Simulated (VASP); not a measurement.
Set up this calculation in VASP 6.6.1, as the native input.

```yaml
Task: single point
Functional: PBE
Potentials_or_basis: VASP PAW PBE potentials, release 64 (Mg, B)
Cutoff: 520 eV
k_mesh: 12 × 12 × 8
Occupations: gaussian, width 0.1 eV
Spin: no spin polarisation
Dipole_correction: no
Further_INCAR_settings: ALGO = Fast; EDIFF = 1e-07; NBANDS = 17
```

The structure of MgB2 lies in POSCAR:

```
MgB2
1.0
    3.9589321042      0.0000000030      0.0000000000
   -1.9794660547      3.4285357726      0.0000000000
    0.0000000000      0.0000000000      4.5949763796
Mg B
2 4
Direct
    0.3333333333      0.6666666667      0.2500000000
    0.6666666667      0.3333333333      0.7500000000
    0.0000000000      0.0000000000      0.0000000000
    0.0000000000      0.0000000000      0.5000000000
    0.3333333333      0.6666666667      0.7500000000
    0.6666666667      0.3333333333      0.2500000000
```

The cell was built by a generator and needn't be a form met in nature.

The cell isn't the ideal one: species swapped into the Dy2Tl type (P6_3/mmc, No. 194).

The input as run:

INCAR

```
SYSTEM = MgB2
PREC = Accurate ; ENCUT = 520
EDIFF = 1E-7 ; ISMEAR = 0
SIGMA = 0.1 ; LREAL = .False.
LASPH = .True. ; NELM = 100
ALGO = Fast ; ISIF = 2
LWAVE = .False. ; LCHARG = .True.
GGA = PE ; LELF = .True.
LVHAR = .True. ; NBANDS = 17
```

KPOINTS

```
Automatic mesh
0
Gamma
  12 12 8
  0 0 0
```

Potentials or basis: VASP PAW PBE potentials, release 64 (Mg, B).

Launch:

```sh
$ cat potpaw_PBE.64/Mg/POTCAR potpaw_PBE.64/B/POTCAR > POTCAR
$ mpirun -np 1 vasp_std > vasp.out
```

It gave:

```
Pressure               : -0.1 GPa
Band gap on the k mesh : none (metal or under the smearing width)
```

Run time: 62 s on 1 thread of Intel(R) Xeon(R) Platinum 8559C (Emerald Rapids), on a shared host, peak memory 0.23 GiB.
